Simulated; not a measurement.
V started on a Mg site in rocksalt MgO, 64 atoms, charge +3

All numbers come from an electronic-structure code (PAW, plane waves, no spin–orbit coupling) at the single k point (¼, ¼, ¼) without its symmetry partners. The atoms were relaxed with PBEsol in a fixed cell; other functionals are single points on those atoms unless said otherwise. The valence top and gap of the host come from its small cell on a dense mesh, with the band extrema sought between the mesh points, lined up by the mean potential, PBEsol gap 4.62 eV, HSE06 gap 6.46 eV. The charge correction uses an assumed dielectric constant of 9.8.

Cell: a = 8.429 Å, b = 8.429 Å, c = 8.429 Å, α = 90.00°, β = 90.00°, γ = 90.00°.

Nearest atoms after relaxation, from the placed atom (for vacancies from the middle of the vacant sites): O at 1.91 Å, O at 1.91 Å, O at 1.91 Å, O at 1.91 Å, O at 1.91 Å, O at 1.91 Å, Mg at 3.04 Å, Mg at 3.04 Å.

Chemical potentials μ are those of reference phases of the elements at zero temperature by the same functional (the usual solids, diamond for C, grey Sn, and the molecules H2, N2, O2, F2, Cl2, Br2 and S8).

| functional | E(defect) − E(host) − Σ nμ + q·E_VBM (eV) | monopole (eV) | alignment (eV) | formation energy at E_F = VBM (eV) | moment (μB) | wall time, shared host |
| --- | --- | --- | --- | --- | --- | --- |
| PBEsol | -4.71 | 2.23 | 0.30 | -2.18 | 0 (no spin) | 4.2 s on NVIDIA GB200 (relaxation) |

(1) Estimate the formation energy and moment that HSE06 gives on these atoms.

(2) How does the monopole term follow by hand for this cubic cell?

HSE06 one-electron levels near the gap (the ten most localised at most), from the host's valence top, not corrected for the charge's images:

```csv
level (eV),spin,filling,atoms sharing it,element of the atom with most weight
-0.03,both,2.00,27.9,spread
-0.03,both,2.00,27.9,spread
2.63,both,0.00,1.8,V
2.64,both,0.00,1.8,V
2.64,both,0.00,1.8,V
5.29,both,0.00,2.5,V
5.29,both,0.00,2.5,V
```

All elements are taken at their own reference at once; growth conditions shift these energies, within the limits that competing phases set.

The runs had no spin; a d shell or close levels can favour a state with a moment.

One k point and a cell of this size can leave errors of several tenths of an eV in such numbers.

Answers

(1) -4.93 eV at E_F = VBM (-7.56 eV before the monopole term 2.23 eV and the alignment 0.40 eV), moment 0 (no spin).

(2) q²·α·e²/(4πε₀)/(2εL) with the Madelung constant α = 2.837 and e²/4πε₀ = 14.40 eV·Å: 9 × 2.837 × 14.40 / (2 × 9.8 × 8.429) = 2.23 eV.
